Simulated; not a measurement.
## Relaxation of KEuS2 (NaFeO2-type structure), step by step

Level of theory: DFT, PBE+U (U_eff = 6 eV on Eu 4f), scalar-relativistic, collinear spin; plane waves to 420 eV with PAW datasets, 6×6×6 k-mesh, Gaussian smearing of 0.05 eV; PAW files: the program's generated set soft_2.

The start was a prototype's sites filled with these elements; the Crystallography Open Database holds the compound in this structure.

```yaml
crystal:
  lattice:
    - [2.0405335323, 1.1781025842, 7.4079153853]
    - [-2.0405335323, 1.1781025842, 7.4079153853]
    - [0.0, -2.3562051683, 7.4079153853]
  atoms:
    - { symbol: K, position: [0.5, 0.5, 0.5] }
    - { symbol: Eu, position: [0.0, 0.0, 0.0], spin: 6.76 }
    - { symbol: S, position: [0.2667, 0.2667, 0.2667] }
    - { symbol: S, position: [0.7333, 0.7333, 0.7333] }
basis:
  ecutwfc: 420
  ecutrho_ratio: 4
kpoints:
  mp_grid: { grid: [6, 6, 6] }
hamiltonian:
  xc: pbe
  hubbard: { sites: [{ species: Eu, l: f, u_eff: 6.0 }] }
scf:
  occupations: { method: gaussian, width: 0.05 }
  lower_state_search: "off"
output:
  forces: true
  stress: true
  eigenvalues: true
  populations: true
magnetization:
  spin_polarized: true
relax:
  f_tol: 0.04
  max_steps: 40
  cell: { stress_tol: 0.4, fix: [volume] }
checkpoint:
  read: start.run
```

Launched as:
```sh
dft run input.yaml --threads 2 --pin off --max-ram 2662MiB --backend cpu --events-out ev --progress --plain --runs-dir out
```

Positions (Å) and forces (eV/Å) at the first step:

```xyz
4
Lattice="2.041 1.178 7.408 -2.041 1.178 7.408 0.000 -2.356 7.408" Properties=species:S:1:pos:R:3:forces:R:3 pbc="T T T"
K     0.000    0.000   11.112    0.000    0.000    0.000
Eu    0.000    0.000    0.000    0.000    0.000    0.000
S     0.000    0.000    5.927    0.000    0.000   -0.276
S     0.000    0.000   16.297    0.000    0.000    0.276
```

Question: Where does the relaxation end?

Answer: After 4 further evaluations the energy is 8.8 meV/atom lower and the largest force component 0.001 eV/Å; space group R-3m. The volume was held, and the pressure there is 1.4 GPa, so this isn't the equilibrium cell, whose volume is 27.8 against 26.7 Å³/atom here.
```xyz
4
Lattice="2.075 1.198 7.161 -2.075 1.198 7.161 0.000 -2.396 7.161" Properties=species:S:1:pos:R:3 pbc="T T T"
K     0.000    0.000   10.742
Eu    0.000    0.000    0.000
S     0.000    0.000    5.689
S     0.000    0.000   15.795
```

The course:

```csv
step,E − E(end) (meV/atom),largest force component (eV/Å),P (GPa),a (Å),b (Å),c (Å),accepted
1,8.77,0.276,2.02,7.774,7.774,7.774,yes
2,0.62,0.104,1.28,7.597,7.597,7.597,yes
3,0.16,0.045,1.49,7.525,7.525,7.525,yes
4,-0.01,0.000,1.43,7.552,7.552,7.552,yes
5,0.00,0.001,1.43,7.552,7.552,7.552,yes
```

Late in the path the plane-wave basis is renewed for the changed cell, which shifts energy and pressure at the same geometry (Pulay error), so rows before the renewal hold an offset.

The run read the state of its open shells from an earlier run, which isn't shown.

Step 3 in full:

```xyz
4
Lattice="2.080 1.201 7.132 -2.080 1.201 7.132 0.000 -2.401 7.132" Properties=species:S:1:pos:R:3:forces:R:3 pbc="T T T"
K     0.000    0.000   10.697    0.000    0.000    0.000
Eu    0.000    0.000    0.000    0.000    0.000    0.000
S     0.000    0.000    5.671    0.000    0.000   -0.045
S     0.000    0.000   15.723    0.000    0.000    0.045
```

It ran for 21 s on 2 threads of Intel(R) Xeon(R) 6975P-C (Granite Rapids), with other jobs on the host, peak memory 0.65 GiB.

Spin–orbit coupling, which matters for such heavy elements, is left out. Site moments are of spin, integrated over atomic spheres. For an f⁶ shell, the formal count of Eu here, Hund's rules give L = S = 3 and J = 0, a non-magnetic ion. Spin-polarised DFT, with or without U, favours a large spin moment instead, a known failure, so moments and magnetic energies here aren't predictions. The k-mesh is coarse, so small energy differences aren't converged.
